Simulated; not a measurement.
# EuSe (rocksalt type): how the settings move a single-point run

How sensitive is a single-point run of EuSe (rocksalt type) to its settings? A reference run comes first, then one run with altered input.

Program: an electronic-structure code. Level of theory: reference: DFT, LDA, PAW with the program's default frozen-core files, scalar-relativistic. These are calculated values, not measurements.

3 further runs of the same task are left out: 2 that didn't finish, 1 set aside as unsound or not needed.

### 1 The system as given

It takes space group Fm-3m (No. 225, cubic). The conventional cell has a = 4.970 Å, b = 4.970 Å, c = 4.970 Å, α = 90.00°, β = 90.00°, γ = 90.00°. Eu (site symmetry m-3m) has 6 Se at 2.49 Å as nearest neighbours. Se (site symmetry m-3m) is surrounded by 6 Eu at 2.49 Å.

Coordinates:

```
Eu Se
1.0
     0.00000    2.48508    2.48508
     2.48508    0.00000    2.48508
     2.48508    2.48508    0.00000
Eu Se
1 1
Direct
  0.00000 0.00000 0.00000
  0.50000 0.50000 0.50000
```

### 2 The reference run

Contents of input.yaml:

```yaml
crystal:
  lattice:
    - [0.0, 2.4850814271, 2.4850814271]
    - [2.4850814271, 0.0, 2.4850814271]
    - [2.4850814271, 2.4850814271, 0.0]
  atoms:
    - { symbol: Eu, position: [0.0, 0.0, 0.0], spin: 7.0 }
    - { symbol: Se, position: [0.5, 0.5, 0.5] }
magnetization:
  spin_polarized: true
kpoints:
  mp_grid: { grid: [11, 11, 11] }
scf:
  occupations: { method: fermi_dirac, width: 0.08 }
hamiltonian:
  xc: lda
  pseudopotentials: { kind: paw }
output:
  forces: true
  stress: true
  eigenvalues: true
  populations: true
  write_density: true
  write_potential: true
  elf: true
  volumetric_format: npy
```

Command:

```
> dft run input.yaml --threads 1 --pin off --max-ram 3072MiB --backend cpu --events-out ev --progress --plain --runs-dir out
```

Excerpt of the output:

```text
[...]
Basis set: ecut = 420 eV, 609 PW (Γ)
[...]
Magnetic group: BNS 225.116 (UNI 1618), of the structure as read, at distance tolerance 3.1e-5 Å
k-points: 56 of 1331
[...]
SCF iter   1: F=—  HF=-13949.541100 eV  |F-HF|=—  |Δ(HF+E_count)|=         —  Δρ=3.62e-2 (↑3.62e-2 ↓2.90e-2)  dr2=5.71e-1  dr2_m=1.17e-1  M=6.399 μB ∫|m|=6.494 μB  β_m=0.30  ethr=1.73e-3  ⟨swp⟩=1.0  Hψ=15393  notcnv=0
[...]
preconditioner: auto → Kerker (q_TF=auto, 2.761 Å⁻¹)  [metal: Δε(μ)=0.007 eV  Ē_g=12.680 eV  σ=0.080 eV  W_gap=0.02  n_scr=14 (ndim 8)  ℏωp=30.7 eV  f_vac=0.000  D(μ)=2.10/eV (n_scr^D=14)]
[...]
SCF iter   2: F=—  HF=-13949.413611 eV  |F-HF|=—  |Δ(HF+E_count)|=   1.27e-1  Δρ=2.13e-2 (↑1.89e-2 ↓2.13e-2)  dr2=2.09e-1  dr2_m=4.62e-2  M=6.420 μB ∫|m|=6.524 μB  β_m=0.47  ethr=1.73e-3  ⟨swp⟩=2.5  Hψ=3695  notcnv=0
[...]
SCF iter  12: F=—  HF=-13949.503663 eV  |F-HF|=—  |Δ(HF+E_count)|=   2.74e-7  Δρ=4.09e-6 (↑4.09e-6 ↓1.55e-6)  dr2=4.17e-9  dr2_m=1.02e-9  M=6.527 μB ∫|m|=6.653 μB  β_m=0.98  ethr=1.59e-9  ⟨swp⟩=2.0  Hψ=3996  notcnv=0  defer=22
SCF iter  13: F=-13949.503663 eV  HF=-13949.503663 eV  |F-HF|=4.96e-9  |Δ(HF+E_count)|=   3.68e-9  Δρ=4.13e-6 (↑4.13e-6 ↓5.15e-7)  dr2=5.09e-9  dr2_m=1.16e-9  M=6.527 μB ∫|m|=6.653 μB  ethr=1.26e-11  ⟨swp⟩=6.7  Hψ=16907  notcnv=0
[...]
SCF converged after 13 iterations
Magnetization: 6.5266 μB (19.7633 up, 13.2367 down)
[...]
Free energy (F): -13949.503663 eV
[...]
E sigma→0 (E₀):  -13949.487957 eV
[...]
Fermi energy:    21.410466 eV
[...]
  P = ⅓ Tr σ = 91.2491 GPa (912.491 kbar)
[...]
```

Wall time 9.2 s (1 thread of Arm Neoverse V2, shared host); peak memory 0.4 GiB.

### 3 Variant: starting moments, spin_polarized left out

Changes to input.yaml since step 2:

```diff
@@ -6,6 +6,4 @@
   atoms:
-    - { symbol: Eu, position: [0.0, 0.0, 0.0], spin: 7.0 }
+    - { symbol: Eu, position: [0.0, 0.0, 0.0] }
     - { symbol: Se, position: [0.5, 0.5, 0.5] }
-magnetization:
-  spin_polarized: true
 kpoints:
```

Command:

```
> dft run input.yaml --threads 1 --pin off --max-ram 3072MiB --backend cpu --events-out ev --progress --plain --runs-dir out
```

The program printed (excerpt; [...] marks lines left out):

```text
Eu: projections on atomic orbitals take those of the free atom [Kr 4d10] 4f7 5s2 5p6 5d0 6s2, of charge +0.00 (hamiltonian.pseudopotentials.projection_atoms); the dataset's partial waves leave at most 1.0e-3 of an orbital's norm unspanned inside its sphere
band count auto-derived: 24 (N_el = 33.0; filled up to band 17; 21 by the electrons, moments and atoms)
[...]
Pseudopotentials: kind: paw
Pseudopotential: Eu, paw, valence charge 17, recommended cutoff 420 eV (normal)
Pseudopotential: Se, paw, valence charge 16, recommended cutoff 420 eV (normal)
Functional definition: SPW92
[...]
Crystal: 2 atoms, lattice volume = 30.694 Å³
Basis set: ecut = 420 eV, 609 PW (Γ)
Bands: 24, of which v1, the nominal top of the filled ones, is band 17 counted from 1 (16 counted from 0)
Symmetry: 48 space group operations
Space group: Fm-3m (ITA 225), of the structure as read, at distance tolerance 3.1e-5 Å
k-points: 56 of 1331
[...]
SCF iter   1: F=—  HF=-13944.494760 eV  |F-HF|=—  |Δ(HF+E_count)|=         —  Δρ=2.18e-2  dr2=1.09e-1  ethr=1.77e-3  ⟨swp⟩=5.1  Hψ=5636  notcnv=0
[...]
SCF iter   8: F=-13944.472494 eV  HF=-13944.472494 eV  |F-HF|=2.97e-8  |Δ(HF+E_count)|=   1.59e-8  Δρ=6.21e-6  dr2=1.44e-8  ethr=2.09e-10  ⟨swp⟩=9.5  Hψ=9254  notcnv=0
[...]
SCF converged after 8 iterations
Free energy (F): -13944.472494 eV
[...]
E sigma→0 (E₀):  -13944.267278 eV
Entropy (-TS):   -0.410431 eV (-205.216 meV/atom)
Fermi energy:    21.307572 eV
[...]
--- Forces (eV/Å), atoms counted from 1 ---
  atom   1  Eu    -0.00000000     0.00000000    -0.00000000
  atom   2  Se    -0.00000000     0.00000000    -0.00000000
[...]
--- Stress (GPa, compression-positive) ---
       71.945128      -0.000000       0.000000
       -0.000000      71.945128       0.000000
        0.000000      -0.000000      71.945128
  P = ⅓ Tr σ = 71.9451 GPa (719.451 kbar)
--- Band table (eV; the first three rows and the last of 56) ---
  k-point 0: bands = ["-27.0281", "-27.0281", "-26.9950", "-26.9950", "-26.9950", "-19.1314", "2.2737", "2.2737", "2.2737", "6.1526", "18.8684", "18.8684", "18.8684", "20.9154", "21.5154", "21.5154", "21.5154", "21.8823", "21.8823", "21.8823", "23.1649", "23.1649", "23.1649", "23.5896"]
[...]
--- Löwdin populations: 2 sites ---
  site symbol       q [e]
     0     Eu     17.8784
     1     Se     15.0758
  spilling = 0.001388 (of n_electrons = 33.000000)
```

It took 3.4 s on 1 thread of Arm Neoverse V2, shared host; peak memory 0.33 GiB.

Changing the spin polarisation moves the energy by +2.52 eV/atom, and the pressure goes from 91.2 to 71.9 GPa and the absolute moment goes from 6.64 to 0.00 μB. The runs ended in different states; the reference is the lower. Cost: 8 SCF cycles against 13, 3.4 s against 9.2 s.

### 4 Comparison

| run | ending | energy change | pressure (GPa) | abs. moment (μB) | force (eV/Å) | cycles | time |
| --- | --- | --- | --- | --- | --- | --- | --- |
| reference | converged | 0 | 91.2 | 6.64 | 0.00 | 13 | 9.2 s |
| 1: starting moments, spin_polarized left out | converged | +2.52 eV/atom | 71.9 | 0.00 | 0.00 | 8 | 3.4 s |

Residual by cycle in the longest SCF loop of each run; runs are numbered as in the table. The quantity is the density residual dr2, in eV.

```
cycle  reference    run 1
    1      0.571    0.109
    2      0.209   0.0242
    3     0.0269  0.00234
    4     0.0198   4.9e-4
    5    0.00966   1.3e-5
    6     0.0101   9.3e-7
    8     1.3e-4   1.4e-8
    9     3.1e-6        -
   10     2.6e-6        -
   11     5.3e-7        -
   12     4.2e-9        -
   13     5.1e-9        -
```

**Reading.** Changing the spin polarisation moves the energy by +2.52 eV/atom, and the pressure goes from 91.2 to 71.9 GPa and the absolute moment goes from 6.64 to 0.00 μB. The runs ended in different states; the reference is the lower. Cost: 8 SCF cycles against 13, 3.4 s against 9.2 s. The structure is not at rest: the sound run finds 91 GPa, so these are no properties of the relaxed crystal. 
